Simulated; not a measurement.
All numbers below come from DFT PBE, scalar-relativistic, plane waves, PAW. All cells share a 420 eV cutoff and Γ-centred k meshes spaced at most about 0.3 Å⁻¹ (about 0.25 or finer for metals, 2π included). No spin polarisation.

Temperature and zero-point effects are left out.

Question: Order these relaxed structures of Ni2Te2O by energy, lowest first, with the energy over the lowest of them.
A.

```
CELL_PARAMETERS angstrom
-1.94743 1.94743 5.83699
1.94743 -1.94743 5.83699
1.94743 1.94743 -5.83699
ATOMIC_POSITIONS crystal
Ni 0.50000 0.00000 0.50000
Ni 0.00000 0.50000 0.50000
Te 0.84201 0.84201 0.00000
Te 0.15799 0.15799 0.00000
O 0.50000 0.50000 0.00000
```

B.

```
CELL_PARAMETERS angstrom
3.93535 0.00000 0.00000
0.00000 3.93535 0.00000
0.00000 0.00000 6.85380
ATOMIC_POSITIONS crystal
Ni 0.00000 0.50000 0.00000
Ni 0.50000 0.00000 0.00000
Te 0.00000 0.00000 0.74232
Te 0.00000 0.00000 0.25768
O 0.50000 0.50000 0.00000
```

C.

```
CELL_PARAMETERS angstrom
1.70770 0.98594 9.21841
-1.70770 0.98594 9.21841
0.00000 -1.97189 9.21841
ATOMIC_POSITIONS crystal
Ni 0.62717 0.62717 0.62717
Ni 0.37283 0.37283 0.37283
Te 0.76157 0.76157 0.76157
Te 0.23843 0.23843 0.23843
O 0.00000 0.00000 0.00000
```

Answer: A (0 meV/atom), B (26 meV/atom), C (105 meV/atom). Forms: A I4/mmm; B P4/mmm; C R-3m. Counting O or Te atoms around Ni (for each partner element, those within 1.25 times its shortest distance or 1.15 times the sum of covalent radii, where it is the nearest in units of that sum or under 1.3; a plus sign parts groups by distance over the sum of covalent radii): A has Ni 6; B has Ni 6; C has Ni 3+3. All come from invented guesses.

The k mesh leaves some 4 meV/atom of noise in the energy of each metallic cell. Weakly bound directions are ill-defined at this level, which has no dispersion term (R-3m), and this can change margins and order among such cells. Spin–orbit coupling, which can matter for Te, is left out. A magnetic state wasn't ruled out in cells without spin, among them I4/mmm, P4/mmm, R-3m. No Hubbard U is applied to the 3d shell of Ni. Cells relaxed within their symmetry can be saddle points. Some structure types and database cells were kept out of the candidates from the start, so a known form may be missing.
